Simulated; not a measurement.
**Run on GdGaN2**

System: GdGaN2, 4 atoms in the cell.

Input (lattice in Å, positions in fractions of it; a bare `kind: paw` takes the build's default datasets)
```yaml
crystal:
  lattice:
    - [1.776893, -0.890338, 5.065858]
    - [0.065095, 2.005873, 5.087033]
    - [-1.658587, -0.897198, 5.025978]
  atoms:
    - { symbol: Gd, position: [0.857444, 0.101947, 0.449569], spin: 7.0 }
    - { symbol: Ga, position: [1.341491, 0.596838, 1.002144] }
    - { symbol: "N", position: [1.043232, 0.35962, 0.700239] }
    - { symbol: "N", position: [0.632695, -0.089527, 0.20591] }
kpoints:
  mp_grid: { grid: [3, 3, 3] }
hamiltonian:
  xc: pbe
  pseudopotentials: { kind: paw }
  hubbard: { sites: [{ species: Gd, l: f, u_eff: 6.0 }] }
scf:
  occupations: { method: fermi_dirac, width: 0.15 }
output:
  forces: true
  stress: true
  eigenvalues: true
magnetization:
  spin_polarized: true
```

Theory: PBE+U, plane waves, PAW datasets (generated soft set 1) in a development build.

Output, in brief

```json
{
  "Plane-wave cutoff used": "420 eV",
  "Pressure": "3.03 GPa",
  "Largest force": "3.601 eV/Å on N3",
  "Smearing term TS": "9.1 meV/atom",
  "Net moment": "7.03 μB",
  "Valence electrons": "41",
  "Irreducible k-points": "14",
  "CPU time": "about 13 core-seconds on a shared host"
}
```

| atom | Fx (eV/Å) | Fy (eV/Å) | Fz (eV/Å) | moment (μB) |
| --- | --- | --- | --- | --- |
| Gd1 | -0.226 | -0.064 | 1.397 | 6.92 |
| Ga2 | 0.214 | 0.575 | -1.929 | 0.00 |
| N3 | 0.440 | -0.515 | 3.537 | -0.06 |
| N4 | -0.428 | 0.004 | -3.005 | -0.07 |
Site moments are counted near each atom and needn't add up to the net moment.

Stress tensor in GPa, compression positive:
```
 0.21  0.95 -2.67
 0.95  7.15 -3.40
-2.67 -3.40  1.75
```

The stress includes the program's correction for the finite plane-wave basis.

The k-mesh is coarse, so these values belong to this mesh and can lie far from the converged ones. The cell is a model and need not be the structure known for this compound. With an open f shell the self-consistent state may not be the lowest one.
